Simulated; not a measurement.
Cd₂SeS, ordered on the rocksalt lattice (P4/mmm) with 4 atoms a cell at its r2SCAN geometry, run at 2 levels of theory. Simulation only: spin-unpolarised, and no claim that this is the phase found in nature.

The r2SCAN input:
```yaml
crystal:
  lattice:
    - [3.9439015904, 0.0, 0.0]
    - [0.0, 3.9439015904, 0.0]
    - [0.0, 0.0, 5.5677455842]
  atoms:
    - { symbol: S, position: [0.0, 0.0, 0.0] }
    - { symbol: Cd, position: [0.0, 0.0, 0.5] }
    - { symbol: Se, position: [0.5, 0.5, 0.5] }
    - { symbol: Cd, position: [0.5, 0.5, 0.0] }
kpoints:
  mp_grid: { grid: [6, 6, 6] }
  band_path:
    path:
      - [0.0, 0.0, 0.0]
      - [0.0, 0.5, 0.0]
      - [0.5, 0.5, 0.0]
      - [0.0, 0.0, 0.5]
      - [0.0, 0.5, 0.5]
      - [0.5, 0.5, 0.5]
    npoints: 1
hamiltonian:
  xc: r2scan
scf:
  occupations: { method: fermi_dirac, width: 0.02 }
  n_extra_bands: 5
output:
  forces: true
  stress: true
  eigenvalues: true
```

Main results, then, where recorded, the levels near the gap in eV from the Fermi energy (columns number the bands from 0), one row a point of the path (Γ, X, M, Z, R, A):
```
Crystal: 4 atoms, lattice volume = 86.603 Å³
Symmetry: 16 space group operations
Space group: P4/mmm (ITA 123)
```
```
Basis set: ecut = 500 eV, 2173 PW (Γ)
k-points: 40 of 216
SCF converged after 7 iterations
Free energy (F): -22923.017905 eV
Internal energy: -22923.017778 eV  (E = F + TS)
E sigma→0 (E₀):  -22923.017841 eV
Entropy (-TS):   -0.000127 eV (-0.032 meV/atom)
Fermi energy:    10.159081 eV
--- Stress (GPa, compression-positive) ---
        0.020203       0.000000       0.000000
        0.000000       0.020203       0.000000
        0.000000       0.000000      -0.035092
  P = ⅓ Tr σ = 0.0018 GPa (0.018 kbar)
```
```tsv
band_27	band_28	band_29	band_30	band_31	band_32	band_33
-2.393	-0.940	-0.925	-0.925	0.153	0.998	5.910
-2.643	-2.566	-0.529	-0.233	4.276	4.472	5.442
-2.424	-2.377	-2.377	-2.372	0.048	0.276	5.922
-1.660	-1.660	-1.607	-1.607	2.881	3.196	6.721
-0.400	-0.303	-0.174	-0.068	3.495	3.685	5.861
-3.371	-3.371	-3.130	-3.129	3.108	3.766	6.684
```

r2SCAN gives an indirect gap of 0.12 eV, from R to M; the least direct gap is 1.08 eV at Γ.

HSE06. Against the first input these blocks differ (the band path and keys that only write files left aside):
```yaml
kpoints:
  mp_grid: { grid: [4, 4, 4] }
hamiltonian:
  xc: hse06
```

```
Basis set: ecut = 420 eV, 1715 PW (Γ)
k-points: 18 of 64
Exchange kernel: α = 0.2500, screened, ω = 0.2079 Å⁻¹, Wigner–Seitz truncation, v(0) = 1037.7628 eV·Å³, q-mesh 4×4×4
hybrid outer 1: dexx = +3.507e-2 eV, tail = 1.75e-4 eV
hybrid outer 2: dexx = +1.878e-6 eV, tail = 8.73e-8 eV, Δε = 9.30e-3 eV
hybrid outer 3: dexx = +1.550e-9 eV, tail = 1.75e-9 eV, Δε = 2.14e-4 eV, ΔF = 6.94e-29 eV/Å
hybrid SCF converged: 3 outer / 12 inner (+10 warm-up)
Free energy (F): -22891.641803 eV
Fermi energy:    10.055197 eV
--- Stress (GPa, compression-positive) ---
        0.404784       0.000000       0.000000
        0.000000       0.404784       0.000000
        0.000000       0.000000      -0.347740
  P = ⅓ Tr σ = 0.1539 GPa (1.539 kbar)
```
```tsv
band_27	band_28	band_29	band_30	band_31	band_32	band_33
-2.730	-1.141	-1.133	-1.133	0.360	1.128	6.125
-2.984	-2.961	-0.787	-0.421	4.560	4.756	5.760
-2.727	-2.719	-2.702	-2.702	0.231	0.490	6.132
-1.969	-1.969	-1.856	-1.856	3.166	3.529	6.965
-0.650	-0.523	-0.364	-0.246	3.594	3.796	6.109
-3.825	-3.825	-3.505	-3.470	3.449	4.178	6.941
```

The HSE06 gap is indirect, 0.48 eV (R to M), below the direct gap of 1.49 eV at Γ. The mean stress, +0.2 GPa, is small, and the program warns that its thresholds are loose for a hybrid's stress.

The hybrids run on coarser meshes, which limits their stresses and small splittings of levels.

Totals of different functionals can't be compared.

Spin-orbit coupling is left out.

The meshes of the hybrids are coarse, so their gaps aren't converged to the digits shown.

Cost: 5 timed runs behind this (inputs of 4 atoms) took 12 s to 2.7 min of wall time each (median 19 s), on 2 threads (processor not recorded). Of these: r2SCAN single point, 19 s; r2SCAN relaxation, 56 s; HSE06 single point, 2.7 min. The times give a sense of scale, and aren't a controlled comparison. The program was a development build.
